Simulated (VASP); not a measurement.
Crystal: Be3Se2S.

```
CELL_PARAMETERS angstrom
4.39342 0.00000 0.00000
-2.19671 3.80481 0.00000
0.00000 0.00000 7.00450
ATOMIC_POSITIONS crystal
Be 0.66667 0.33333 0.64463
Be 0.33333 0.66667 0.35537
Be 0.00000 0.00000 0.50000
Se 0.66667 0.33333 0.25459
Se 0.33333 0.66667 0.74541
S 0.00000 0.00000 0.00000
```

The cell was built by a generator and needn't be a form met in nature.

| Quantity | Value |
| --- | --- |
| Program | VASP 6.6.1 |
| Task | relaxation of cell and atoms |
| Functional | PBE |
| Potentials or basis | VASP PAW PBE potentials, release 64 (Be, Se, S) |
| Cutoff | 520 eV |
| k mesh | 4 × 4 × 2 |
| Occupations | gaussian, width 0.15 eV |
| Spin | no spin polarisation |

At the start: pressure -11.8 GPa; volume 19.51 Å³/atom.

Problem. Where does the relaxation end?

Solution. Over 17 steps the energy falls by 359.0 meV/atom and the volume is 14.75 Å³/atom (-24.4 %); space group P-3m1 (No. 164, to 0.05 Å).

Step by step:
```csv
step,energy change (eV),largest force (eV/Å),pressure (GPa),volume (Å³)
1,0.0000,0.9602,-11.75,117.09
2,-1.3731,0.3332,-2.96,94.42
3,-1.4481,0.2560,0.74,89.67
4,-1.4494,0.2558,1.24,89.06
5,-1.6138,0.2970,1.22,89.05
6,-1.8816,0.9280,2.42,88.31
7,-2.0000,0.5807,-1.07,91.71
8,-2.0104,0.4531,-2.00,92.78
9,-2.0763,0.2916,-1.18,90.79
10,-2.0987,0.2480,-0.42,89.26
11,-2.0997,0.2383,-0.34,88.88
12,-2.1196,0.2312,0.31,88.07
13,-2.1284,0.2050,1.28,86.92
14,-2.1393,0.1506,0.35,87.85
15,-2.1412,0.1184,-0.17,88.42
16,-2.1478,0.0922,-0.23,88.44
17,-2.1538,0.0290,-0.25,88.48
```

Final structure:
```
Be Se S
1.0
     3.64701    0.00000    0.00000
    -1.82351    3.15841    0.00000
     0.00000    0.00000    7.68125
Be Se S
3 2 1
Direct
  0.66667 0.33333 0.60106
  0.33333 0.66667 0.39894
  0.00000 0.00000 0.50000
  0.66667 0.33333 0.25238
  0.33333 0.66667 0.74762
  0.00000 0.00000 0.00000
```

Caveat: the k mesh is coarse (spacing up to 0.45 Å⁻¹), so the values aren't converged; the volume moved by over 15 % at a fixed basis, so the end points are rough.

Cost: the PBE cell relaxation behind this (6 atoms in its input) took 87 s of wall time on one MPI rank of Intel Xeon Platinum 8488C (Sapphire Rapids). The command was `mpirun -np 1 vasp_std > vasp.out`. The host was shared, so the time is rough.
